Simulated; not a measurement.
**CoGe: magnetic states**

The task here is to estimate one member of a computed series from the others.

Method: DFT PBE, scalar-relativistic, plane waves, PAW.

1 further run of the same task is left out (it didn't finish).

### Starting point

The structure is trigonal, space group R-3m (No. 166). The conventional cell has a = 2.642 Å, b = 2.642 Å, c = 12.942 Å, α = 90.00°, β = 90.00°, γ = 120.00°. Around Co (site symmetry -3m) lie 6 Ge at 2.64 Å and 6 Co at 2.64 Å. Ge (site symmetry -3m) is surrounded by 6 Co at 2.64 Å and 6 Ge at 2.64 Å.

Coordinates:

```
CELL_PARAMETERS angstrom
1.86807 1.86807 3.73613
1.86807 3.73613 1.86807
3.73613 1.86807 1.86807
ATOMIC_POSITIONS crystal
Co 0.00000 0.00000 0.00000
Ge 0.50000 0.50000 0.50000
```

This is a hypothetical structure, made by putting the elements on a prototype's sites.

The first run:

(A quick probe on a coarse mesh, which set the mesh and smearing, is not shown.)

Contents of input.yaml:

```yaml
crystal:
  lattice:
    - [1.8680674794, 1.8680674794, 3.7361349588]
    - [1.8680674794, 3.7361349588, 1.8680674794]
    - [3.7361349588, 1.8680674794, 1.8680674794]
  atoms:
    - { symbol: Co, position: [0.0, 0.0, 0.0], spin: 1.21 }
    - { symbol: Ge, position: [0.5, 0.5, 0.5] }
basis:
  ecutwfc: 420
kpoints:
  mp_grid: { grid: [18, 18, 18] }
hamiltonian:
  xc: pbe
scf:
  occupations: { method: gaussian, width: 0.1 }
output:
  forces: true
  stress: true
  eigenvalues: true
  populations: true
  write_density: true
  write_potential: true
  elf: true
  volumetric_format: npy
magnetization:
  spin_polarized: true
relax:
  adjacent_minimum: "off"
  f_tol: 0.01
  max_steps: 80
  cell: { stress_tol: 0.05 }
```

On the command line:

```sh
$ dft run input.yaml --threads 1 --pin off --max-ram 2560MiB --backend cpu --events-out ev --progress --plain --runs-dir out
```

Steps of the session up to this table: Full relaxation; Magnetic start: no spin polarisation; Start: ferromagnetic; Start: large parallel starting moments; Magnetic start: antiferromagnetic, doubled cell, propagation vector (0, 0, 1/2); Start: antiferromagnetic, doubled cell, propagation vector (0, 1/2, 1/2); Start: antiferromagnetic, doubled cell, propagation vector (1/2, 1/2, 1/2); Magnetic start: small parallel starting moments.

One of the session's tables, all rows but one given; the rest of the session is left out.

It belongs to the step «Which state is lowest». 

```
                                                              start  energy above the lowest (meV/atom)  pressure (GPa)
                                                      ferromagnetic                                0.00             0.0
                                    large parallel starting moments                                0.00             0.0
                                    small parallel starting moments                                0.00             0.0
  antiferromagnetic, doubled cell, propagation vector (0, 1/2, 1/2)                                   ?               ?
antiferromagnetic, doubled cell, propagation vector (1/2, 1/2, 1/2)                                0.71            -0.1
    antiferromagnetic, doubled cell, propagation vector (0, 0, 1/2)                                1.37            -0.2
                                                            no spin                                1.50            -0.2
```

**Question.** Estimate the row for antiferromagnetic, doubled cell, propagation vector (0, 1/2, 1/2).

The run gave: energy above the lowest (meV/atom): 0.64; pressure (GPa): 0.0. In the column «energy above the lowest (meV/atom)» it lies between small parallel starting moments (0.00) and antiferromagnetic, doubled cell, propagation vector (1/2, 1/2, 1/2) (0.71).

To keep in mind: Warnings in the runs' records: seeded moment not kept.

Wall time of the runs, where recorded: PBE single point (8 runs, 2 to 4 atoms), 4.8 s to 4 min each; PBE cell relaxation (2 atoms), 12 min. They ran on one thread of Arm Neoverse V1. The times give a sense of scale, and aren't a controlled comparison. The hosts were shared, so the times are rough. The program was a development build.
